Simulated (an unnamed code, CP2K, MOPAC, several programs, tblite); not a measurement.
Many methods on one cell: Cu2MgSiTe4 (kesterite)

Kesterite Cu2MgSiTe4, relaxed with r2SCAN in the unnamed code, was computed with several methods. It is tetragonal, I-4 (No. 82); a = 6.059 Å, c = 12.134 Å in the conventional setting, 27.84 Å³ an atom. Around Cu lie 4 Te at 2.61 Å; around Cu lie 4 Te at 2.57 Å; around Mg lie 4 Te at 2.77 Å; around Si lie 4 Te at 2.56 Å; around Te lie 1 Si at 2.56 Å and 2 Cu at 2.57–2.61 Å and 1 Mg at 2.77 Å. The calculation is spin-unpolarised, and the structure need not be a phase that has been made.

```cif
data_structure
_symmetry_space_group_name_H-M 'P 1'
_symmetry_Int_Tables_number 1
_cell_length_a 7.4269
_cell_length_b 7.4269
_cell_length_c 7.4269
_cell_angle_alpha 131.856
_cell_angle_beta 131.856
_cell_angle_gamma 70.456
_cell_volume 222.70
loop_
_atom_site_label
_atom_site_type_symbol
_atom_site_fract_x
_atom_site_fract_y
_atom_site_fract_z
_atom_site_occupancy
Cu1 Cu 0.00000 0.00000 0.00000 1
Cu2 Cu 0.75000 0.25000 0.50000 1
Mg1 Mg 0.25000 0.75000 0.50000 1
Si1 Si 0.50000 0.50000 0.00000 1
Te1 Te 0.12016 0.61264 0.97126 1
Te2 Te 0.38736 0.35862 0.50752 1
Te3 Te 0.64138 0.14890 0.02874 1
Te4 Te 0.85110 0.87984 0.49248 1
```

Gaps and times are for a single point on this cell; volume and bulk modulus come from each method's own relaxation or energy curve at fixed shape, which is too stiff where a cell has free coordinates or axes. Times are rough, from shared hosts (Arm Neoverse N1), and each method has its own mesh and cell size. A double dagger marks a value from a curve with shape and coordinates held. PM7 (MOPAC) and PM6 (MOPAC): levels, charges or heat of formation failed a check of plausibility, so no values are given. PM6 (MOPAC), PM7 (MOPAC), GFN1-xTB (tblite), GFN2-xTB (tblite) treat a cluster of cells at its zone centre, which samples few k points: where these miss a band edge, the gap comes out too large for that reason alone. Gaps from k meshes are read at a limited set of points (mesh, symmetry points, PBE's band edges), so each method's own least gap may be somewhat smaller. xTB and the PM methods were fitted mostly to molecules, and can miss a solid's gap by electronvolts. Minimal bases can be far off for gaps. d marks a direct gap, i an indirect one (no mark: not told apart), a dash a value that wasn't computed or didn't pass its checks.

```csv
method,kind,gap (eV),own volume (Å³/atom),bulk modulus (GPa),atoms computed,processor time
GFN1-xTB (tblite),tight binding,2.76,26.35‡,78‡,64,–
PM7 (MOPAC),semi-empirical,–,–,–,64,–
"light PBE (260 eV, its own mesh)",light plane-wave,0.66 i,–,–,8,13 s
GFN2-xTB (tblite),tight binding,1.96,29.00‡,50‡,64,–
PM6 (MOPAC),semi-empirical,–,–,–,64,–
PBE/SZV (CP2K),small basis,0.30 d,–,–,8,–
PBE,semilocal,0.61 i,28.53,47‡,8,2.3 min
PBE/DZVP (CP2K),small basis,0.63 i,29.18‡,45‡,8,–
r2SCAN,semilocal,0.83 i,27.84,53‡,8,4.7 min
```

Against r2SCAN (0.83 eV) the nearest gap at the points sampled is that of light PBE (260 eV, its own mesh) (-0.17 eV) and the farthest that of GFN1-xTB (tblite) (+1.93 eV). r2SCAN is only a yardstick of convenience: semilocal gaps usually lie below measured ones, which GLLB-SC and hybrids aim to mend.

Volumes against r2SCAN's: PBE +2.5 %.

Runs without a result: GLLB-SC (GPAW) (single point).

No spin-orbit coupling is included; it can move band edges with weight on the heavy atoms by tenths of an eV.
